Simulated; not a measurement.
Method: DFT PBE, scalar-relativistic, plane waves, PAW. Settings: cutoff 420 eV, Γ-centred meshes spaced at most about 0.3 Å⁻¹, and about 0.25 Å⁻¹ or finer for metals (2π included), Gaussian smearing. No spin polarisation.

Temperature and zero-point effects are left out.

Two forms of ScAl₂P₃ were relaxed alike.

A. Space group R-3m (No. 166), trigonal, a = 5.454 Å, c = 11.901 Å. Sc has 6 P at 2.53 Å and 6 Al at 3.19 Å; Al is surrounded by 3 P at 2.92 Å, 1 Al at 3.01 Å, 6 P at 3.11 Å, 3 Sc at 3.19 Å and 3 Al at 3.29 Å; P is surrounded by 2 Sc at 2.53 Å, 4 P at 2.73 Å, 2 Al at 2.92 Å and 4 Al at 3.11 Å.

B. Space group P4mm (No. 99), tetragonal, a = 3.663 Å, c = 8.405 Å. Sc has 5 P at 2.58–2.66 Å; Al on its first site has 1 P at 2.28 Å and 4 P at 2.44 Å; Al on its second site has 4 P at 2.66 Å; around P on a site of symmetry 4mm lie 1 Al at 2.28 Å, 1 Sc at 2.58 Å and 4 Al at 2.66 Å; around P on a site of symmetry 2mm lie 2 Al at 2.44 Å, 4 P at 2.59 Å and 2 Sc at 2.66 Å.

Question: Which is lower in energy, and by how much?

Answer: B is lower, by 124 meV/atom. A has space group R-3m (No. 166), 17.0 Å³/atom and no gap on its mesh; B has space group P4mm (No. 99), 18.8 Å³/atom and no gap. Counting P atoms around Al and Sc (those within 1.25 times the shortest such distance or 1.15 times the sum of covalent radii, 1.27 where that leaves under three; the shortest distance is added where it exceeds 1.18 times the sum of covalent radii; a slash parts the counts of unlike sites), A has Sc 6, Al 9 from 2.9 Å and B has Sc 5, Al 4/5. The lower one is the more open, so pressure narrows the difference. Both come from invented guesses. The lowest form computed isn't among them: it has space group P-4m2 (No. 115), 16.9 Å³/atom and lies 242 meV/atom below the best shown.

Cells relaxed within their symmetry can be saddle points. Some candidate types were left out of the draw beforehand, so a known form may be missing.
